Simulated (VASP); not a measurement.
# SrTe in VASP: one cell, several levels of theory, part 2 of 2

VASP 6.6.1, plane waves, PAW. The steps go on from the part before.

## 3. Single point with r2SCAN

File INCAR:

```
ENCUT = 520.000000
SIGMA = 0.010000
EDIFF = 1.00e-07
ALGO = Normal
METAGGA = R2SCAN
PREC = Accurate
IBRION = -1
ISIF = 2
ISMEAR = 0
NBANDS = 15
NELM = 120
NSW = 0
LASPH = .TRUE.
LCHARG = .TRUE.
LELF = .TRUE.
LWAVE = .FALSE.
LREAL = .FALSE.
```

File KPOINTS:

```
KPOINTS created by Atomic Simulation Environment
0
Gamma
6 6 6
0 0 0
```

File KPOINTS_OPT:

```
special points
7
Reciprocal
0.0000000000 0.0000000000 0.0000000000 1
0.5000000000 0.0000000000 0.5000000000 1
0.6250000000 0.2500000000 0.6250000000 1
0.3750000000 0.3750000000 0.7500000000 1
0.5000000000 0.5000000000 0.5000000000 1
0.5000000000 0.2500000000 0.7500000000 1
0.5000000000 0.5000000000 0.0000000000 1
```

File POSCAR:

```
Sr Te
 1.0000000000000000
     0.0000000000000000    3.3527582051999998    3.3202364505999999
     3.3527582051999998    0.0000000000000000    3.3202364505999999
     3.3527582051999998    3.3527582051999998    0.0000000000000000
 Sr  Te
   1   1
Cartesian
  0.0000000000000000  0.0000000000000000  0.0000000000000000
  3.3527582052000007  3.3527582052000007  3.3202364506000008
```

Command:

```bash
mpirun -np 1 vasp_std
```

Standard output, without the iteration lines:

```text
POSCAR found type information on POSCAR SrTe
 POSCAR found :  2 types and       2 ions
 -----------------------------------------------------------------------------
|                                                                             |
|                                                                             |
|     You enforced a specific xc type in the INCAR file but a different       |
|     I HOPE YOU KNOW WHAT YOU ARE DOING!                                     |
|                                                                             |
 -----------------------------------------------------------------------------

 LDA part: xc-table for (None), standard interpolation
 POSCAR, INCAR and KPOINTS ok, starting setup
 FFT: planning ... GRIDC
 FFT: planning ... GRID_SOFT
 FFT: planning ... GRID
 WAVECAR not read
 entering main loop
 Start KPOINTS_OPT (optional k-point list driver)
k-point batch [1-7\7]
```

OSZICAR:

```text
N       E                     dE             d eps       ncg     rms          rms(c)
DAV:   1     0.270421860843E+02    0.27042E+02   -0.70857E+03   900   0.959E+02
DAV:   2    -0.444053476922E+02   -0.71448E+02   -0.66149E+02  1223   0.182E+02
DAV:   3    -0.486129081301E+02   -0.42076E+01   -0.41695E+01  1415   0.360E+01
DAV:   4    -0.486946728593E+02   -0.81765E-01   -0.81529E-01  1195   0.508E+00
DAV:   5    -0.486969398644E+02   -0.22670E-02   -0.22669E-02  1264   0.654E-01    0.130E+01
DAV:   6    -0.445905251195E+02    0.41064E+01   -0.19459E+00  1245   0.705E+00    0.766E+00
DAV:   7    -0.445847203667E+02    0.58048E-02   -0.26493E-01  1131   0.364E+00    0.248E+00
DAV:   8    -0.445955807963E+02   -0.10860E-01   -0.35302E-02  1083   0.133E+00    0.959E-01
DAV:   9    -0.445943520346E+02    0.12288E-02   -0.32702E-03  1019   0.353E-01    0.285E-01
DAV:  10    -0.445941916487E+02    0.16039E-03   -0.13677E-03  1159   0.188E-01    0.864E-02
DAV:  11    -0.445942618372E+02   -0.70189E-04   -0.16288E-04   935   0.811E-02    0.396E-02
DAV:  12    -0.445942607318E+02    0.11055E-05   -0.13854E-05  1229   0.235E-02    0.230E-02
DAV:  13    -0.445942617087E+02   -0.97693E-06   -0.35373E-06  1019   0.143E-02    0.735E-03
DAV:  14    -0.445942615952E+02    0.11346E-06   -0.43672E-07  1124   0.502E-03    0.360E-03
DAV:  15    -0.445942615381E+02    0.57177E-07   -0.16290E-08   765   0.791E-04
   1 F= -.44594262E+02 E0= -.44594262E+02  d E =-.184996E-24
       N       E                     dE             ncg
DAV:   1     0.353141487376E+03   -0.33251E+04      210
DAV:   2    -0.174695943580E+03   -0.52784E+03      280
DAV:   3    -0.201599407561E+03   -0.26903E+02      336
DAV:   4    -0.202288607215E+03   -0.68920E+00      269
DAV:   5    -0.202297635943E+03   -0.90287E-02      312
DAV:   6    -0.202297722252E+03   -0.86309E-04      253
DAV:   7    -0.202297723832E+03   -0.15794E-05      328
DAV:   8    -0.202297723845E+03   -0.13208E-07      203
```

Parts of OUTCAR:

```text
k-points           NKPTS =     30   k-points in BZ     NKDIM =     30   number of bands    NBANDS=     15

   NELECT =      16.0000    total number of electrons

   dimension x,y,z NGX =    36 NGY =   36 NGZ =   36
   dimension x,y,z NGXF=    72 NGYF=   72 NGZF=   72

  energy-cutoff  :      520.00
  volume of cell :       74.65
      direct lattice vectors                 reciprocal lattice vectors
     0.000000000  3.352758205  3.320236451    -0.149130945  0.149130945  0.150591684
     3.352758205  0.000000000  3.320236451     0.149130945 -0.149130945  0.150591684
     3.352758205  3.352758205  0.000000000     0.149130945  0.149130945 -0.150591684

 k-points in reciprocal lattice and weights: KPOINTS created by Atomic Simulation Env
   0.00000000  0.00000000  0.00000000       0.005
   0.16666667 -0.00000000  0.00000000       0.037
   0.33333333  0.00000000  0.00000000       0.037
   0.50000000 -0.00000000  0.00000000       0.019
   0.16666667  0.16666667  0.00000000       0.009
   0.33333333  0.16666667  0.00000000       0.037
   0.50000000  0.16666667  0.00000000       0.037
  -0.33333333  0.16666667  0.00000000       0.037
[... 22 more k-points ...]

 E-fermi :   2.6326

 k-point     1 :       0.0000    0.0000    0.0000
  band No.  band energies     occupation
      1     -33.3621      2.00000
      2     -14.7289      2.00000
      3     -14.7289      2.00000
      4     -14.7267      2.00000
      5      -7.6808      2.00000
      6       2.5536      2.00000
      7       2.5536      2.00000
      8       2.5645      2.00000
      9       6.1182      0.00000
     10       6.2674      0.00000
     11       6.2674      0.00000
     12       6.3326      0.00000
     13       6.9527      0.00000
     14       6.9992      0.00000
     15      10.6841      0.00000

 k-point     2 :       0.1667   -0.0000    0.0000
  band No.  band energies     occupation
      1     -33.3611      2.00000
      2     -14.7596      2.00000
      3     -14.7304      2.00000
      4     -14.7284      2.00000
      5      -7.5316      2.00000
      6       1.5808      2.00000
      7       2.2054      2.00000
      8       2.2116      2.00000
      9       6.2270      0.00000
     10       6.6375      0.00000
     11       6.6711      0.00000
     12       7.3850      0.00000
     13       7.6594      0.00000
     14       7.7230      0.00000
     15      11.5192      0.00000

 k-point     3 :       0.3333    0.0000    0.0000
  band No.  band energies     occupation
      1     -33.3590      2.00000
      2     -14.8205      2.00000
      3     -14.7333      2.00000
      4     -14.7303      2.00000
      5      -7.2095      2.00000
      6       0.2881      2.00000
      7       1.6826      2.00000
      8       1.6859      2.00000
      9       6.4790      0.00000
     10       7.5532      0.00000
     11       7.5687      0.00000
     12       8.8042      0.00000
     13       9.2220      0.00000
     14       9.2892      0.00000
     15      11.3500      0.00000

 k-point     4 :       0.5000   -0.0000    0.0000
  band No.  band energies     occupation
      1     -33.3579      2.00000
      2     -14.8501      2.00000
      3     -14.7347      2.00000
      4     -14.7312      2.00000
      5      -7.0330      2.00000
      6      -0.2382      2.00000
      7       1.4707      2.00000
      8       1.4726      2.00000
      9       6.9326      0.00000
     10       8.2828      0.00000
     11       8.4373      0.00000
     12       8.4612      0.00000
     13       9.7149      0.00000
     14       9.8067      0.00000
     15      10.9629      0.00000

 k-point     5 :       0.1667    0.1667    0.0000
  band No.  band energies     occupation
      1     -33.3607      2.00000
      2     -14.7545      2.00000
      3     -14.7373      2.00000
      4     -14.7373      2.00000
      5      -7.4949      2.00000
      6       1.3203      2.00000
      7       2.2482      2.00000
      8       2.2482      2.00000
      9       5.7514      0.00000
     10       6.6937      0.00000
     11       7.1549      0.00000
     12       7.2279      0.00000
     13       7.2279      0.00000
     14       9.0498      0.00000
     15      11.8336      0.00000

 k-point     6 :       0.3333    0.1667    0.0000
  band No.  band energies     occupation
      1     -33.3589      2.00000
      2     -14.7983      2.00000
      3     -14.7429      2.00000
      4     -14.7394      2.00000
      5      -7.2740      2.00000
      6       0.5649      2.00000
      7       1.7164      2.00000
      8       1.8794      2.00000
      9       5.8106      0.00000
     10       7.4298      0.00000
     11       7.7062      0.00000
     12       8.3229      0.00000
     13       8.3789      0.00000
     14       9.8955      0.00000
     15      11.4627      0.00000

 k-point     7 :       0.5000    0.1667    0.0000
  band No.  band energies     occupation
      1     -33.3575      2.00000
      2     -14.8327      2.00000
      3     -14.7463      2.00000
      4     -14.7417      2.00000
      5      -7.0781      2.00000
      6       0.0613      2.00000
      7       1.3081      2.00000
      8       1.5442      2.00000
      9       6.5592      0.00000
     10       8.0787      0.00000
     11       8.6092      0.00000
     12       8.6358      0.00000
     13       9.1339      0.00000
     14       9.7152      0.00000
     15      10.8974      0.00000

 k-point     8 :      -0.3333    0.1667    0.0000
  band No.  band energies     occupation
      1     -33.3579      2.00000
      2     -14.8239      2.00000
      3     -14.7519      2.00000
      4     -14.7349      2.00000
      5      -7.1185      2.00000
      6       0.1583      2.00000
      7       1.4154      2.00000
      8       1.5148      2.00000
      9       6.9865      0.00000
     10       7.6874      0.00000
     11       8.0392      0.00000
     12       8.4813      0.00000
     13       8.7209      0.00000
     14      10.8185      0.00000
     15      10.9380      0.00000

 k-point     9 :      -0.1667    0.1667    0.0000
  band No.  band energies     occupation
      1     -33.3597      2.00000
      2     -14.7865      2.00000
      3     -14.7442      2.00000
      4     -14.7292      2.00000
      5      -7.3506      2.00000
      6       0.8252      2.00000
      7       1.8106      2.00000
      8       1.9037      2.00000
      9       6.6159      0.00000
     10       6.8506      0.00000
     11       7.2164      0.00000
     12       7.5789      0.00000
     13       8.8696      0.00000
     14       9.1135      0.00000
     15      11.4399      0.00000

 k-point    10 :       0.3333    0.3333    0.0000
  band No.  band energies     occupation
      1     -33.3578      2.00000
      2     -14.7949      2.00000
      3     -14.7542      2.00000
      4     -14.7542      2.00000
      5      -7.2516      2.00000
      6       0.5131      2.00000
      7       1.8926      2.00000
      8       1.8926      2.00000
      9       4.9718      0.00000
     10       7.3392      0.00000
     11       7.6271      0.00000
     12       8.8918      0.00000
     13       8.8918      0.00000
     14       9.6888      0.00000
     15      12.1145      0.00000

 k-point    11 :       0.5000    0.3333    0.0000
  band No.  band energies     occupation
      1     -33.3567      2.00000
      2     -14.8056      2.00000
      3     -14.7681      2.00000
      4     -14.7558      2.00000
      5      -7.1661      2.00000
      6       0.5497      2.00000
      7       1.3453      2.00000
      8       1.7007      2.00000
      9       5.3200      0.00000
     10       7.8840      0.00000
     11       8.2638      0.00000
     12       8.8306      0.00000
     13       9.0060      0.00000
     14       9.2559      0.00000
     15      11.4352      0.00000

 k-point    12 :      -0.3333    0.3333    0.0000
  band No.  band energies     occupation
      1     -33.3568      2.00000
      2     -14.8026      2.00000
      3     -14.7848      2.00000
      4     -14.7461      2.00000
      5      -7.0976      2.00000
      6       0.5110      2.00000
      7       0.9406      2.00000
      8       1.5209      2.00000
      9       6.4431      0.00000
     10       8.1469      0.00000
     11       8.1846      0.00000
     12       8.3137      0.00000
     13       9.4863      0.00000
     14       9.5743      0.00000
     15      11.4247      0.00000

[... the tables of k-points 13 to 30 left out ...]

  Total        0.0998562      0.0998562      0.4490281      0.0000000     -0.0000000     -0.0000000
  in kB        2.1432966      2.1432966      9.6378602      0.0000000     -0.0000000     -0.0000000
  external PRESSURE =       4.6414845 kB  Pullay stress =       0.0000000 kB

 POSITION                                       TOTAL-FORCE (eV/Angst)
 -----------------------------------------------------------------------------------
      0.00000      0.00000      0.00000         0.000000      0.000000      0.000000
      3.35276      3.35276      3.32024         0.000000      0.000000     -0.000000
 -----------------------------------------------------------------------------------
    total drift:                                0.000000      0.000000      0.000000

  FREE ENERGIE OF THE ION-ELECTRON SYSTEM (eV)
  ---------------------------------------------------
  free  energy   TOTEN  =       -44.5942615381 eV

  energy  without entropy=      -44.5942615381  energy(sigma->0) =      -44.59426154
```

Hardware: 1 MPI rank of Intel Xeon Platinum 8488C, shared host.

The levels at the points of KPOINTS_OPT are read from vasprun.xml.

Near the gap, in eV above the top of the last filled band v; c is the band after it:

| point | v−1 | v | c | c+1 |
| --- | --- | --- | --- | --- |
| Γ | -0.01 | 0.00 | 3.55 | 3.70 |
| X | -0.75 | -0.74 | 2.11 | 4.56 |
| U | -1.73 | -0.96 | 3.25 | 5.53 |
| K | -1.73 | -0.97 | 3.23 | 5.53 |
| L | -1.09 | -1.09 | 4.37 | 5.72 |
| W | -1.57 | -1.48 | 4.36 | 4.36 |

The r2SCAN gap is 2.11 eV and indirect (Γ to (0.50, 0.50, 0.00)), with 2.86 eV as the least direct one. Pressure: 0.46 GPa; the forces vanish within 0.01 eV/Å.

Axes a, b and c in the maps are those of this run's conventional cell (a, b, c = 4.742, 4.742, 6.640 Å).

Density in a lattice plane of the grid's cell (edges 4.74 and 6.64 Å, at 0.000 of the third edge), which holds Sr and Te.

Ten even steps from '0' (-0.57 e/Å³) to '9' (3.23 e/Å³):
```
986421111111112468
654211111111111245
322111111111111122
111111111111111111
111111111111111111
222111111111111122
222221111111112222
222221111111112222
112222111111122221
002222111111122220
112222111111122221
222221111111112222
222221111111112222
222111111111111122
111111111111111111
111111111111111111
322111111111111122
654211111111111245
986421111111112468
998421111111112489
```
Columns run along the first of these edges and rows up along the second, over one cell in 18 and 20 even steps from the bottom left corner. Atoms in the plane (fractional): Sr at (0.00, 0.00), Te at (0.00, 0.50).

ELF in the same plane.

Ten even steps from ' ' (0.02) to '@' (0.87):
```
##%%@@@@**..              ..**@@@@%%
@@@@@@##--                  --##@@@@
####++::                      ::++##
....                              ..
========--::              ::--======
@@@@@@%%##++--..      ..--++##%%@@@@
@@@@@@@@@@%%**::      ::**%%@@@@@@@@
@@@@@@@@@@@@##==..  ..==##@@@@@@@@@@
**##%%@@@@@@%%++..  ..++%%@@@@@@%%##
==++%%@@@@@@%%++..  ..++%%@@@@@@%%++
**##%%@@@@@@%%++..  ..++%%@@@@@@%%##
@@@@@@@@@@@@##==..  ..==##@@@@@@@@@@
@@@@@@@@@@%%**::      ::**%%@@@@@@@@
@@@@@@%%##++--..      ..--++##%%@@@@
========--::              ::--======
....                              ..
####++::                      ::++##
@@@@@@##--                  --##@@@@
##%%@@@@**..              ..**@@@@%%
==**%%@@##..              ..##@@%%**
```
Columns run along the first of these edges and rows up along the second, over one cell in 18 and 20 even steps from the bottom left corner. Atoms in the plane (fractional): Sr at (0.00, 0.00), Te at (0.00, 0.50).

Both are smooth fields of the valence electrons: close to the nuclei they are not physical.

Outside the cores ELF peaks at 0.87 beside Te, off the lines to its neighbours, 1.1 Å from Te; 0.87 in the shell around Te, 1.0 Å from Te.

## 4. What came out

This closing draws on all 2 parts.

```
 level  gap (eV)  pressure (GPa)  unnamed: gap (eV)  unnamed: pressure (GPa)
   PBE      1.71            0.63              1.74                    0.54
r2SCAN      2.11            0.46              2.14                    0.37
```

In words: The gap runs from 1.71 eV (PBE) to 2.11 eV (r2SCAN). Spin-orbit coupling is left out, though the cell holds Te (Z = 52); in an element this heavy it can shift bands and gaps by tenths of an eV. The two programs agree on the gap within 0.04 eV, far less than the spread between functionals. Each program uses its own PAW datasets and cutoff. VASP's cell holds 16 valence electrons and the unnamed code's 26.

Wall-clock times with 2 atoms in the input: PBE single point, 35 s; r2SCAN single point, 1.9 min. They ran on one MPI rank of Intel Xeon Platinum 8488C. This isn't a like-for-like benchmark. The machines were shared, so the times are rough.
